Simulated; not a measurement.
All numbers below come from an electronic-structure code, DFT PBE, scalar-relativistic, plane waves, PAW. All cells share a 420 eV cutoff and Γ-centred k meshes spaced at most about 0.3 Å⁻¹ (about 0.25 or finer for metals, 2π included). Spin is collinear in cells that carry moments; the others ran without spin or lost their moments.

All energies are static (0 K, no zero-point motion).

Two forms of Co₂Si₃Ru were relaxed alike.

A. (no moments)

```
CELL_PARAMETERS angstrom
2.88877 0.00000 0.00000
0.00000 2.88877 0.00000
0.00000 0.00000 8.20592
ATOMIC_POSITIONS crystal
Co 0.00000 0.00000 0.84080
Co 0.00000 0.00000 0.15920
Si 0.50000 0.50000 0.00000
Si 0.50000 0.50000 0.31919
Si 0.50000 0.50000 0.68081
Ru 0.00000 0.00000 0.50000
```

B. (parallel moments up to 0.8 μB)

```
CELL_PARAMETERS angstrom
3.99687 0.00000 0.00000
-1.99843 3.46139 0.00000
0.00000 0.00000 5.02888
ATOMIC_POSITIONS crystal
Si 0.00000 0.00000 0.00000
Si 0.33333 0.66667 0.68850
Si 0.66667 0.33333 0.31150
Co 0.66667 0.33333 0.83505
Co 0.33333 0.66667 0.16495
Ru 0.00000 0.00000 0.50000
```

Problem. Which placement of the atoms is lower in energy, and by how much?

Solution. A is lower, by 32 meV/atom. The two share one framework of sites and differ in which element sits where. A has space group P4/mmm (No. 123), 11.4 Å³/atom and no gap on its mesh; B has space group P-3m1 (No. 164), 11.6 Å³/atom and no gap. Counting Si atoms around Co and Ru (those within 1.25 times the shortest such distance or 1.15 times the sum of covalent radii), A and B both have Co 8, Ru 8. Their magnetic states differ too. In A, Co has 8 Si at 2.42–2.43 Å, 1 Co at 2.61 Å, 1 Ru at 2.80 Å and 4 Co at 2.89 Å; Si on a site of symmetry 4/mmm is surrounded by 8 Co at 2.42 Å, 2 Si at 2.62 Å and 4 Si at 2.89 Å; Ru has 8 Si at 2.52 Å, 2 Co at 2.80 Å and 4 Ru at 2.89 Å; 1 more site not described. In B, Si on a site of symmetry -3m is surrounded by 6 Co at 2.45 Å, 2 Ru at 2.51 Å and 6 Si at 2.79 Å; Co has 7 Si at 2.40–2.45 Å, 1 Si at 2.63 Å, 3 Co at 2.84 Å and 3 Ru at 2.86 Å; Ru is surrounded by 8 Si at 2.49–2.51 Å and 6 Co at 2.86 Å; 1 more site not described. Both come from invented guesses. Checks on A: no imaginary mode at Γ (other wave vectors untested).

The magnetic state reached may not be the lowest. Cells relaxed within their symmetry can be saddle points.
